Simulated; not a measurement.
AlAs, GaAs, InAs: one prototype (4H polytype), with Al, Ga, In on the same site. Each was relaxed with r2SCAN in a plane-wave code, and the gaps are read on those cells (d direct, i indirect). Computed values alone, no measurements; non-magnetic cells, some hypothetical.

```json
{"compound": "GaAs", "a (Å)": "4.001", "c (Å)": "13.120", "gap, r2SCAN (eV)": "0.97 d (Γ)", "gap, HSE06 (eV)": "1.37 d (Γ)", "gap, PBE+SOC (eV)": "0.36 d (Γ)"}
{"compound": "InAs", "a (Å)": "4.315", "c (Å)": "14.132", "gap, r2SCAN (eV)": "0.11 d (Γ)", "gap, HSE06 (eV)": "0.38 d (Γ)", "gap, PBE+SOC (eV)": "0.03 d (Γ)"}
```

Question: Fill in the row for AlAs.

Answer:
```tsv
compound	a (Å)	c (Å)	gap, r2SCAN (eV)	gap, HSE06 (eV)	gap, PBE+SOC (eV)
AlAs	4.011	13.139	2.03 i (Γ → Γ–M (0.95))	2.30 i (Γ → Γ–M (0.95))	1.54 i (Γ → Γ–M (0.95))
```
Around Al lie 4 As at 2.46 Å; around Al lie 4 As at 2.46–2.47 Å; around As lie 4 Al at 2.46 Å; around As lie 4 Al at 2.46–2.47 Å.

Only the levels marked +SOC include spin-orbit coupling.

Where an edge lies off the special points, it is a point of the mesh or the k point where a search put PBE's edge or least direct gap, reused for the other functionals, whose own edges may lie a little apart.

Gaps or overlaps of about a tenth of an eV are at the limit of these meshes: between the points read a gap can be smaller or closed.

The meshes of the hybrids are coarse, so their gaps aren't converged to the digits shown.

Small gaps with spin-orbit coupling can be splittings of inverted bands, not the fundamental gap; semilocal functionals often invert bands that the real crystal keeps in order.

Time and hardware: 18 timed runs behind this (inputs of 8 atoms) needed 11 s to 1.7 min of wall time each (median 35 s), on 2 threads of AMD EPYC 7R13 (Zen 3), plus one NVIDIA H100 GPU for 6 of the runs. Among them: PBE band structure (3 runs), 20 to 38 s each on 2 threads; HSE06 single point (3 runs), 69 s to 1.7 min each on one NVIDIA H100 GPU, with 2 threads. The times give a sense of scale, and aren't a controlled comparison. The hosts were shared, and the program was a development build.
